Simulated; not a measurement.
The calculation used an electronic-structure code, DFT PBE, scalar-relativistic, plane waves, PAW. All cells share a 420 eV cutoff and Γ-centred k meshes spaced at most about 0.3 Å⁻¹ (about 0.25 or finer for metals, 2π included). No spin polarisation in the final relaxations.

These are static total energies at zero pressure. All come from trial cells, and lower structures may exist.

Question: Which of these relaxed structures of SiGeS₃ is the lowest in energy?
A.

```xyz
5
Lattice="3.4057 0.0000 0.0000 0.0000 3.2577 6.4539 0.0000 -3.2577 6.4539" Properties=species:S:1:pos:R:3 pbc="T T T"
Si    0.0000    0.0000    0.7797
Ge    1.7029    0.0000    7.2726
S     1.7029    0.0000   12.3156
S     0.0000    1.5282    8.4809
S     0.0000   -1.5282    8.4809
```

B.

```xyz
5
Lattice="4.5490 0.0000 0.0000 0.0000 4.5490 0.0000 0.0000 0.0000 4.5490" Properties=species:S:1:pos:R:3 pbc="T T T"
Si    0.0000    0.0000    0.0000
Ge    2.2745    2.2745    2.2745
S     2.2745    0.0000    0.0000
S     0.0000    2.2745    0.0000
S     0.0000    0.0000    2.2745
```

C.

```xyz
5
Lattice="6.0259 0.0000 0.0000 -3.0130 5.2186 0.0000 0.0000 0.0000 3.2760" Properties=species:S:1:pos:R:3 pbc="T T T"
Si    0.0000    0.0000    0.0000
Ge    0.0000    3.4791    1.6380
S     1.5508    2.5837    0.0000
S     3.0130    0.0512    0.0000
S     4.4751    2.5837    0.0000
```

Answer: A. It has space group Amm2 (No. 38); the next, B, with the cubic perovskite type, space group Pm-3m (No. 221), lies 0.63 eV/atom higher. Counting S atoms around Ge and Si (those within 1.25 times the shortest such distance or 1.15 times the sum of covalent radii, 1.27 where that leaves under three; the shortest distance is added where it exceeds 1.18 times the sum of covalent radii), the lowest has Si 4, Ge 4 and the next has Si 6, Ge 12 from 3.2 Å.

Weakly bound directions are ill-defined at this level, which has no dispersion term (Amm2), and this can change margins and order among such cells. Cells relaxed within their symmetry can be saddle points. Some types were kept out of the candidates beforehand, so the set may lack a known form.

Time and hardware: 3 of the runs behind this (PBE cell relaxation; inputs of 5 atoms) took 40 s to 4.6 min of wall time each, on one thread of Intel Xeon at 2.5 GHz (Skylake/Cascade Lake). Launch command: `dft run input.yaml --threads 1 --pin off --max-ram 2560MiB --backend cpu --events-out ev --progress --plain --runs-dir out`. The hosts were shared, and the program was a development build.
